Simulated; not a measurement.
Theory: DFT PBE, scalar-relativistic, plane waves, PAW. All cells share a 420 eV cutoff and Γ-centred k meshes spaced at most about 0.3 Å⁻¹ (about 0.25 or finer for metals, 2π included). No spin polarisation.

These are static total energies at zero pressure.

Compare these two cells of CaZr2N2, each relaxed at this level.

A.

```yaml
crystal:
  lattice:
    - [-1.62902, 1.62902, 7.44557]
    - [1.62902, -1.62902, 7.44557]
    - [1.62902, 1.62902, -7.44557]
  atoms:
    - { symbol: Ca, position: [0.00000, 0.00000, 0.00000] }
    - { symbol: Zr, position: [0.67712, 0.67712, 0.00000] }
    - { symbol: Zr, position: [0.32288, 0.32288, 0.00000] }
    - { symbol: N, position: [0.82752, 0.82752, 0.00000] }
    - { symbol: N, position: [0.17248, 0.17248, 0.00000] }
```

B.

```yaml
crystal:
  lattice:
    - [3.30193, 0.00000, 0.00000]
    - [-1.65097, 2.85956, 0.00000]
    - [0.00000, 0.00000, 16.88042]
  atoms:
    - { symbol: Ca, position: [0.00000, 0.00000, 0.49654] }
    - { symbol: Ca, position: [0.00000, 0.00000, 0.99653] }
    - { symbol: Zr, position: [0.33333, 0.66667, 0.18451] }
    - { symbol: Zr, position: [0.66667, 0.33333, 0.68451] }
    - { symbol: Zr, position: [0.33333, 0.66667, 0.83489] }
    - { symbol: Zr, position: [0.66667, 0.33333, 0.33489] }
    - { symbol: N, position: [0.33333, 0.66667, 0.41034] }
    - { symbol: N, position: [0.66667, 0.33333, 0.91034] }
    - { symbol: N, position: [0.00000, 0.00000, 0.25805] }
    - { symbol: N, position: [0.00000, 0.00000, 0.75805] }
```

Question: Which form is favoured at zero pressure, and by what margin per atom?

Answer: They are level within the accuracy (5 meV/atom apart, with B the lower in these runs). A has space group I4/mmm (No. 139), 15.8 Å³/atom and no gap on its mesh; B has space group P6_3mc (No. 186), 15.9 Å³/atom and no gap. Counting N atoms around Ca and Zr (those within 1.25 times the shortest such distance or 1.15 times the sum of covalent radii; a slash parts the counts of unlike sites), A has Ca 2, Zr 5 and B has Ca 3, Zr 3/6. Both come from invented guesses.

For metals, differences of a few meV/atom aren't resolved. Cells relaxed within their symmetry can be saddle points.
